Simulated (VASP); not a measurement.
Crystal: Be3ZnSe4.

```
Be Zn Se
1.0
     3.95571    0.00000    0.00000
     0.00000    3.95512    5.58501
     0.00000   -3.95512    5.58501
Be Zn Se
3 1 4
Direct
  0.00000 0.37482 0.87513
  0.00000 0.87513 0.37482
  0.50000 0.87504 0.87504
  0.50000 0.37481 0.37481
  0.00000 0.99989 0.99989
  0.50000 0.99323 0.50244
  0.50000 0.50244 0.99323
  0.00000 0.50463 0.50463
```

The cell was built by a generator and needn't be a form met in nature.

```yaml
Program: VASP 6.6.1
Task: relaxation of cell and atoms
Functional: PBE
Potentials_or_basis: VASP PAW PBE potentials, release 64 (Be, Zn, Se)
Cutoff: 520 eV
k_mesh: 4 × 2 × 2
Occupations: gaussian, width 0.15 eV
Spin: no spin polarisation
```

At the start: pressure -7.3 GPa; volume 21.84 Å³/atom.

Problem. How do energy, volume and symmetry change on relaxing?

Solution. Over 5 steps the energy falls by 89.0 meV/atom and the volume is 18.90 Å³/atom (-13.5 %); space group Amm2 (No. 38, to 0.05 Å).

Step by step:
```
step  energy change (eV)  largest force (eV/Å)  pressure (GPa)  volume (Å³)
   1              0.0000                0.9715           -7.26       174.76
   2             -0.6588                0.8433            0.62       150.91
   3             -0.6588                0.8438            0.63       150.89
   4             -0.7083                0.2240            0.11       151.12
   5             -0.7117                0.0551           -0.02       151.20
```

Final structure:
```
CELL_PARAMETERS angstrom
3.77520 0.00000 0.00000
0.00000 3.76934 5.31279
0.00000 -3.76934 5.31279
ATOMIC_POSITIONS crystal
Be 0.00000 0.37592 0.87411
Be 0.00000 0.87411 0.37592
Be 0.50000 0.87442 0.87442
Zn 0.50000 0.37418 0.37418
Se 0.00000 0.00006 0.00006
Se 0.50000 0.98053 0.50644
Se 0.50000 0.50644 0.98053
Se 0.00000 0.51433 0.51433
```

Caveat: the k mesh is coarse (spacing up to 0.49 Å⁻¹), so the values aren't converged.

Cost: the PBE cell relaxation behind this (8 atoms in its input) needed 52 s on one MPI rank of Intel Xeon Platinum 8488C (Sapphire Rapids). Launch command: `mpirun -np 1 vasp_std > vasp.out`. The host was shared with other jobs, which can slow a run.
